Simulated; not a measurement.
A plane-wave DFT run (scalar-relativistic PAW potentials unless the input names others): input and command.

```yaml
crystal:
  lattice:
    - [4.926748687, 0.0, 0.0]
    - [-2.4633743435, 4.266689521, 0.0]
    - [0.0, 0.0, 3.8895388281]
  atoms:
    - { symbol: Sn, position: [0.0, 0.0, 0.0] }
    - { symbol: Se, position: [0.3333333333, 0.6666666667, 0.5] }
    - { symbol: Se, position: [0.6666666667, 0.3333333333, 0.5] }
basis:
  ecutwfc: "20 eV"
kpoints:
  mp_grid: { grid: [12, 12, 12] }
hamiltonian:
  xc: pbe
scf:
  occupations: { method: gaussian, width: 0.1 }
  max_iter: 60
output:
  forces: true
  eigenvalues: true
  stress: true
relax:
  adjacent_minimum: "off"
  f_tol: 0.01
  max_steps: 80
  cell: { stress_tol: 0.05 }
```

```bash
dft run input.yaml --threads 1 --pin off --max-ram 2560MiB --backend cpu --events-out ev --progress --plain --runs-dir out
```

Q: What is wrong with this input?

A: The program refuses it, because of a cutoff far too low (basis.ecutwfc: 420 → "20 eV"). With the sound run's settings it is accepted.

Abridged log:
```
Error: inconsistent input (basis.ecutwfc, kpoints): the smallest per-k basis holds n_pw = 12 plane waves (k-point 130, counted from 0 among those solved) but the deck needs at least 24 band(s) per channel, and no run solves more bands than the smallest per-k basis has plane waves; raise basis.ecutwfc until the smallest per-k basis, which caps the automatic band count, holds at least 24 plane waves
```